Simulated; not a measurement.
# Mg started on an Al site and Mg started on an Al site, 9.47 Å apart on the ideal sites in zincblende AlP, 64 atoms, charge 0

All numbers come from an electronic-structure code (PAW, plane waves, no spin–orbit coupling) at the single k point (¼, ¼, ¼) without its symmetry partners. The atoms were relaxed with PBEsol in a fixed cell; other functionals are single points on those atoms unless said otherwise. The valence top and gap of the host come from its small cell on a dense mesh, with the band extrema sought between the mesh points, lined up by the mean potential, PBEsol gap 1.45 eV, r²SCAN gap 1.92 eV.

Relaxed structure:

```
CELL_PARAMETERS angstrom
10.94000 0.00000 0.00000
0.00000 10.94000 0.00000
0.00000 0.00000 10.94000
ATOMIC_POSITIONS crystal
Mg 0.99982 0.99955 0.99976
Mg 0.49960 0.49946 0.49938
Al 0.99959 0.99928 0.50101
Al 0.99966 0.50065 0.99942
Al 0.00129 0.49943 0.49967
Al 0.50100 0.99925 0.99946
Al 0.49977 0.00094 0.49975
Al 0.49981 0.49941 0.00114
Al 0.25083 0.25039 0.00251
Al 0.24872 0.24831 0.50079
Al 0.25172 0.74881 0.99969
Al 0.24927 0.75129 0.49977
Al 0.74928 0.25127 0.99970
Al 0.75173 0.24895 0.49978
Al 0.74886 0.74839 0.00072
Al 0.75087 0.75044 0.50258
Al 0.25082 0.00211 0.25078
Al 0.25157 0.99937 0.74919
Al 0.24856 0.50025 0.24855
Al 0.24927 0.49935 0.75166
Al 0.74921 0.99936 0.25161
Al 0.74873 0.00036 0.74879
Al 0.75175 0.49934 0.24924
Al 0.75084 0.50208 0.75071
Al 0.00260 0.25038 0.25076
Al 0.99969 0.25120 0.74914
Al 0.99977 0.74883 0.25155
Al 0.00079 0.74844 0.74878
Al 0.50077 0.24812 0.24857
Al 0.49983 0.24889 0.75166
Al 0.49994 0.75137 0.24925
Al 0.50254 0.75039 0.75068
P 0.12968 0.12920 0.12960
P 0.12369 0.12331 0.62568
P 0.12367 0.62532 0.12354
P 0.12578 0.62353 0.62390
P 0.62576 0.12323 0.12356
P 0.62398 0.12540 0.62390
P 0.62396 0.62352 0.12573
P 0.62946 0.62895 0.62934
P 0.37600 0.37557 0.12552
P 0.36810 0.36766 0.63129
P 0.37452 0.87631 0.12422
P 0.37674 0.87418 0.62419
P 0.87677 0.37406 0.12421
P 0.87460 0.37633 0.62418
P 0.86811 0.86773 0.13134
P 0.87594 0.87553 0.62567
P 0.37595 0.12518 0.37595
P 0.37441 0.12396 0.87656
P 0.36782 0.63108 0.36768
P 0.37678 0.62387 0.87443
P 0.87669 0.12393 0.37439
P 0.86807 0.13095 0.86803
P 0.87452 0.62389 0.37671
P 0.87584 0.62526 0.87577
P 0.12560 0.37551 0.37598
P 0.12432 0.37398 0.87658
P 0.12427 0.87629 0.37441
P 0.13140 0.86769 0.86811
P 0.63136 0.36750 0.36783
P 0.62430 0.37637 0.87448
P 0.62433 0.87416 0.37680
P 0.62562 0.87541 0.87583
```

Chemical potentials μ are those of reference phases of the elements at zero temperature by the same functional (the usual solids, diamond for C, grey Sn, and the molecules H2, N2, O2, F2, Cl2, Br2 and S8).

| functional | E(defect) − E(host) − Σ nμ + q·E_VBM (eV) | monopole (eV) | alignment (eV) | formation energy at E_F = VBM (eV) | moment (μB) | wall time, shared host |
| --- | --- | --- | --- | --- | --- | --- |
| PBEsol | 2.71 | 0.00 | 0.00 | 2.71 | 2.0 | 72 s on 8 threads of Platinum 8259CL (relaxation) |
| r²SCAN | 3.02 | 0.00 | 0.00 | 3.02 | 2.0 | 93 s on 8 threads of Platinum 8259CL |

r²SCAN one-electron levels near the gap (the ten most localised at most), from the host's valence top:

```
level (eV)  spin  filling  atoms sharing it  element of the atom with most weight
     -0.26  down     1.00              19.1                                     P
     -0.26  down     1.00              19.1                                     P
     -0.08    up     1.00              37.0                                spread
     -0.08    up     1.00              37.0                                spread
      0.08  down     0.00              29.0                                spread
      0.08  down     0.00              29.0                                spread
```

The charge may sit partly in a band of the host, at the cell's one k point and not at the band edge; then the formation energy is too high and the charge correction doesn't apply as it stands.

All elements are taken at their own reference at once; growth conditions shift these energies, within the limits that competing phases set.

One k point and a cell of this size can leave errors of several tenths of an eV in such numbers.
